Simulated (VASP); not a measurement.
# BeSe in VASP: one cell, several levels of theory, part 2 of 2

VASP 6.6.1, plane waves, PAW.

## Step 3: r2SCAN

The input, INCAR:

```
ENCUT = 520.000000
SIGMA = 0.010000
EDIFF = 1.00e-07
ALGO = Normal
METAGGA = R2SCAN
PREC = Accurate
IBRION = -1
ISIF = 2
ISMEAR = 0
NBANDS = 11
NELM = 120
NSW = 0
LASPH = .TRUE.
LCHARG = .TRUE.
LELF = .TRUE.
LWAVE = .FALSE.
LREAL = .FALSE.
```

The input, KPOINTS:

```
KPOINTS created by Atomic Simulation Environment
0
Gamma
8 8 8
0 0 0
```

The input, KPOINTS_OPT:

```
special points
7
Reciprocal
0.0000000000 0.0000000000 0.0000000000 1
-0.5000000000 -0.5000000000 0.0000000000 1
-0.3750000000 -0.3750000000 0.2500000000 1
-0.3750000000 0.0000000000 0.3750000000 1
0.0000000000 0.0000000000 0.5000000000 1
-0.5000000000 -0.2500000000 0.2500000000 1
0.0000000000 0.5000000000 0.5000000000 1
```

The input, POSCAR:

```
Be Se
 1.0000000000000000
     0.0000000000000000    2.4777939595000000    2.6581000041000000
     2.4777939595000000    0.0000000000000000    2.6581000041000000
     2.4777939595000000    2.4777939595000000    0.0000000000000000
 Be  Se
   1   1
Cartesian
  0.0000000000000000  0.0000000000000000  0.0000000000000000
  1.2388969797500000  1.2388969797500000  1.3290500020500000
```

Run with:

```sh
mpirun -np 1 vasp_std
```

Printed to the terminal (iteration lines stand in OSZICAR):

```text
POSCAR found type information on POSCAR BeSe
 POSCAR found :  2 types and       2 ions
 -----------------------------------------------------------------------------
|                                                                             |
|                                                                             |
|     You enforced a specific xc type in the INCAR file but a different       |
|     I HOPE YOU KNOW WHAT YOU ARE DOING!                                     |
|                                                                             |
 -----------------------------------------------------------------------------

 LDA part: xc-table for (None), standard interpolation
 POSCAR, INCAR and KPOINTS ok, starting setup
 FFT: planning ... GRIDC
 FFT: planning ... GRID_SOFT
 FFT: planning ... GRID
 WAVECAR not read
 entering main loop
 Start KPOINTS_OPT (optional k-point list driver)
k-point batch [1-7\7]
```

OSZICAR:

```text
N       E                     dE             d eps       ncg     rms          rms(c)
DAV:   1     0.105120573395E+02    0.10512E+02   -0.38837E+03  1298   0.632E+02
DAV:   2    -0.204649733590E+02   -0.30977E+02   -0.29660E+02  1660   0.113E+02
DAV:   3    -0.217545976870E+02   -0.12896E+01   -0.12871E+01  1682   0.241E+01
DAV:   4    -0.217596939350E+02   -0.50962E-02   -0.50958E-02  1567   0.171E+00
DAV:   5    -0.217597082832E+02   -0.14348E-04   -0.14348E-04  1649   0.956E-02    0.396E+00
DAV:   6    -0.204714969420E+02    0.12882E+01   -0.26516E-01  1402   0.339E+00    0.275E+00
DAV:   7    -0.204684528054E+02    0.30441E-02   -0.12182E-01  1527   0.239E+00    0.270E-01
DAV:   8    -0.204695185627E+02   -0.10658E-02   -0.23098E-03  1686   0.338E-01    0.137E-01
DAV:   9    -0.204700926902E+02   -0.57413E-03   -0.63764E-04  1559   0.198E-01    0.478E-02
DAV:  10    -0.204700872427E+02    0.54475E-05   -0.35818E-05  1615   0.492E-02    0.151E-02
DAV:  11    -0.204700886247E+02   -0.13821E-05   -0.49665E-06  1546   0.102E-02    0.457E-03
DAV:  12    -0.204700892853E+02   -0.66054E-06   -0.26877E-07  1533   0.407E-03    0.104E-03
DAV:  13    -0.204700891601E+02    0.12517E-06   -0.16196E-08   943   0.104E-03    0.150E-04
DAV:  14    -0.204700892006E+02   -0.40534E-07   -0.21094E-09   766   0.404E-04
   1 F= -.20470089E+02 E0= -.20470089E+02  d E =-.174281E-25
       N       E                     dE             ncg
DAV:   1     0.126494198888E+04   -0.18886E+04      154
DAV:   2     0.103390708192E+04   -0.23103E+03      197
DAV:   3     0.102468208570E+04   -0.92250E+01      212
DAV:   4     0.102465254036E+04   -0.29545E-01      195
DAV:   5     0.102465245261E+04   -0.87749E-04      217
DAV:   6     0.102465245231E+04   -0.29323E-06      197
DAV:   7     0.102465245231E+04   -0.21873E-08      206
```

Parts of OUTCAR:

```text
k-points           NKPTS =     59   k-points in BZ     NKDIM =     59   number of bands    NBANDS=     11

   NELECT =       8.0000    total number of electrons

   dimension x,y,z NGX =    28 NGY =   28 NGZ =   28
   dimension x,y,z NGXF=    56 NGYF=   56 NGZF=   56

  energy-cutoff  :      520.00
  volume of cell :       32.64
      direct lattice vectors                 reciprocal lattice vectors
     0.000000000  2.477793960  2.658100004    -0.201792404  0.201792404  0.188104285
     2.477793960  0.000000000  2.658100004     0.201792404 -0.201792404  0.188104285
     2.477793960  2.477793960  0.000000000     0.201792404  0.201792404 -0.188104285

 k-points in reciprocal lattice and weights: KPOINTS created by Atomic Simulation Env
   0.00000000  0.00000000  0.00000000       0.002
   0.12500000  0.00000000  0.00000000       0.016
   0.25000000  0.00000000  0.00000000       0.016
   0.37500000  0.00000000  0.00000000       0.016
   0.50000000  0.00000000  0.00000000       0.008
   0.12500000  0.12500000  0.00000000       0.004
   0.25000000  0.12500000  0.00000000       0.016
   0.37500000  0.12500000  0.00000000       0.016
[... 51 more k-points ...]

 E-fermi :   3.7531

 k-point     1 :       0.0000    0.0000    0.0000
  band No.  band energies     occupation
      1     -11.0917      2.00000
      2       3.2147      2.00000
      3       3.6834      2.00000
      4       3.6834      2.00000
      5       8.9573      0.00000
      6       9.0969      0.00000
      7       9.0969      0.00000
      8       9.2175      0.00000
      9      15.7920      0.00000
     10      16.7907      0.00000
     11      17.6733      0.00000

 k-point     2 :       0.1250    0.0000    0.0000
  band No.  band energies     occupation
      1     -10.9192      2.00000
      2       2.1429      2.00000
      3       3.1300      2.00000
      4       3.4981      2.00000
      5       8.8565      0.00000
      6       9.4851      0.00000
      7       9.5582      0.00000
      8      10.5899      0.00000
      9      15.1183      0.00000
     10      16.4983      0.00000
     11      16.9505      0.00000

 k-point     3 :       0.2500    0.0000    0.0000
  band No.  band energies     occupation
      1     -10.4473      2.00000
      2      -0.0803      2.00000
      3       2.5838      2.00000
      4       3.1326      2.00000
      5       8.6479      0.00000
      6      10.0660      0.00000
      7      10.1767      0.00000
      8      12.9358      0.00000
      9      15.2450      0.00000
     10      15.8227      0.00000
     11      16.8792      0.00000

 k-point     4 :       0.3750    0.0000    0.0000
  band No.  band energies     occupation
      1      -9.8575      2.00000
      2      -1.8907      2.00000
      3       2.1620      2.00000
      4       2.8423      2.00000
      5       8.4399      0.00000
      6      10.1210      0.00000
      7      10.4158      0.00000
      8      14.3360      0.00000
      9      16.6617      0.00000
     10      16.8635      0.00000
     11      17.7623      0.00000

 k-point     5 :       0.5000    0.0000    0.0000
  band No.  band energies     occupation
      1      -9.5565      2.00000
      2      -2.6158      2.00000
      3       2.0082      2.00000
      4       2.7374      2.00000
      5       8.3514      0.00000
      6      10.0748      0.00000
      7      10.3889      0.00000
      8      14.5121      0.00000
      9      18.0955      0.00000
     10      18.6160      0.00000
     11      19.5227      0.00000

 k-point     6 :       0.1250    0.1250    0.0000
  band No.  band energies     occupation
      1     -10.8856      2.00000
      2       2.1210      2.00000
      3       3.0829      2.00000
      4       3.0829      2.00000
      5       8.7375      0.00000
      6      10.1212      0.00000
      7      10.1212      0.00000
      8      10.2498      0.00000
      9      13.5789      0.00000
     10      17.3311      0.00000
     11      17.9897      0.00000

 k-point     7 :       0.2500    0.1250    0.0000
  band No.  band energies     occupation
      1     -10.5327      2.00000
      2       0.5749      2.00000
      3       2.4570      2.00000
      4       2.6242      2.00000
      5       8.9550      0.00000
      6      10.0948      0.00000
      7      11.0481      0.00000
      8      11.4733      0.00000
      9      14.0608      0.00000
     10      17.4931      0.00000
     11      17.8357      0.00000

 k-point     8 :       0.3750    0.1250    0.0000
  band No.  band energies     occupation
      1      -9.9768      2.00000
      2      -1.2229      2.00000
      3       1.7419      2.00000
      4       2.3735      2.00000
      5       9.2415      0.00000
      6       9.8698      0.00000
      7      11.4181      0.00000
      8      12.8078      0.00000
      9      16.3419      0.00000
     10      17.5466      0.00000
     11      17.9361      0.00000

 k-point     9 :       0.5000    0.1250    0.0000
  band No.  band energies     occupation
      1      -9.5238      2.00000
      2      -2.3350      2.00000
      3       1.2399      2.00000
      4       2.4101      2.00000
      5       9.3642      0.00000
      6       9.7281      0.00000
      7      11.1632      0.00000
      8      14.6027      0.00000
      9      16.9463      0.00000
     10      18.7210      0.00000
     11      18.7753      0.00000

 k-point    10 :      -0.3750    0.1250    0.0000
  band No.  band energies     occupation
      1      -9.5843      2.00000
      2      -2.1754      2.00000
      3       1.0899      2.00000
      4       2.7078      2.00000
      5       9.4028      0.00000
      6      10.0323      0.00000
      7      10.8164      0.00000
      8      14.2291      0.00000
      9      16.3364      0.00000
     10      17.0557      0.00000
     11      19.7160      0.00000

 k-point    11 :      -0.2500    0.1250    0.0000
  band No.  band energies     occupation
      1     -10.0931      2.00000
      2      -0.8231      2.00000
      3       1.3411      2.00000
      4       3.1546      2.00000
      5       9.3999      0.00000
      6      10.3532      0.00000
      7      10.4708      0.00000
      8      12.6321      0.00000
      9      14.8379      0.00000
     10      17.0591      0.00000
     11      18.7714      0.00000

[... the tables of k-points 12 to 59 left out ...]

  Total        1.4608283      1.4608283      0.0778069      0.0000000      0.0000000     -0.0000000
  in kB       71.7097275     71.7097275      3.8194183      0.0000000      0.0000000     -0.0000000
  external PRESSURE =      49.0796244 kB  Pullay stress =       0.0000000 kB

 POSITION                                       TOTAL-FORCE (eV/Angst)
 -----------------------------------------------------------------------------------
      0.00000      0.00000      0.00000        -0.000000     -0.000000     -0.000000
      1.23890      1.23890      1.32905         0.000000      0.000000      0.000000
 -----------------------------------------------------------------------------------
    total drift:                                0.000000      0.000000      0.000000

  FREE ENERGIE OF THE ION-ELECTRON SYSTEM (eV)
  ---------------------------------------------------
  free  energy   TOTEN  =       -20.4700892006 eV

  energy  without entropy=      -20.4700892006  energy(sigma->0) =      -20.47008920
```

Hardware: 1 MPI rank of Intel Xeon Platinum 8488C, shared host.

The levels at the points of KPOINTS_OPT are read from vasprun.xml.

Levels at the named points, in eV from the top of band v (v: the last filled band by count, c: the next):

```
point    v−1      v     c   c+1
    Γ   0.00   0.00  5.27  5.41
    X  -2.63  -2.63  3.25  4.96
    U  -4.44  -2.14  4.52  8.04
    K  -4.50  -2.74  3.85  7.01
    L  -1.68  -0.95  4.67  6.39
    W  -4.18  -3.71  6.73  8.07
```

Gap with r2SCAN: 2.69 eV, valence top at Γ, conduction bottom at (0.00, 0.50, 0.50). Least direct gap: 5.27 eV. The pressure is 4.91 GPa; the forces vanish within 0.01 eV/Å.

Axes a, b and c in the maps are those of this run's conventional cell (a, b, c = 3.504, 3.504, 5.316 Å).

Density in a lattice plane of the grid's cell (edges 3.50 and 5.32 Å, at 0.000 of the third edge), which holds Be and Se.

Ten even steps from '0' (-0.30 e/Å³) to '9' (0.92 e/Å³):
```
3333333333333333
4433333222333334
4433322222223334
3333322222223333
3333222222222333
3333222222222333
3322222222222223
2222222222222222
2222233333332222
2222333444333222
2223345666543322
2233467888764332
3334678888876433
3345788535887543
3346897202798643
3456898535898654
4456899989998654
4455678888876554
3345556666655543
2334444444444433
```
Columns run along the first of these edges and rows up along the second, over one cell in 16 and 20 even steps from the bottom left corner. Atoms in the plane (fractional): Be at (0.00, 0.00), Se at (0.50, 0.25).

ELF in the same plane.

Ten even steps from '0' (0.00) to '9' (0.92):
```
0001233333332100
1111111101111111
3221100000001122
2221100000001122
1111000000000111
1100000000000001
0000000000000000
0000000000000000
0000012333210000
0000235666532000
0012467888764210
0025788888887520
0146888878888641
1257887656788752
1368987434789863
2479998656899974
2589999888999985
1379999989999973
0147999888999741
0013677767776310
```
Columns run along the first of these edges and rows up along the second, over one cell in 16 and 20 even steps from the bottom left corner. Atoms in the plane (fractional): Be at (0.00, 0.00), Se at (0.50, 0.25).

Both are smooth fields of the valence electrons: close to the nuclei they are not physical.

Maxima of ELF outside the ion cores: 0.93 on the Se–Be line, 1.1 Å from Se.

## Step 4: Results

This closing draws on all 2 parts.

| level | gap (eV) | pressure (GPa) | unnamed code: gap (eV) | unnamed code: pressure (GPa) |
| --- | --- | --- | --- | --- |
| PBE | 2.22 | 5.38 | 2.23 | 5.16 |
| r2SCAN | 2.69 | 4.91 | 2.69 | 4.58 |

**Reading.** The gap spans 2.22 eV (PBE) to 2.69 eV (r2SCAN). The two programs agree on the gap within 0.02 eV, far less than the spread between functionals. Each program uses its own PAW datasets and cutoff. VASP's cell holds 8 valence electrons and the unnamed code's 18.

Wall-clock times with 2 atoms in the input: PBE single point, 18 s; r2SCAN single point, 65 s. They ran on one MPI rank of Intel Xeon Platinum 8488C. The times give a sense of scale, and aren't a controlled comparison. The machines were shared with other jobs, which can slow a run.
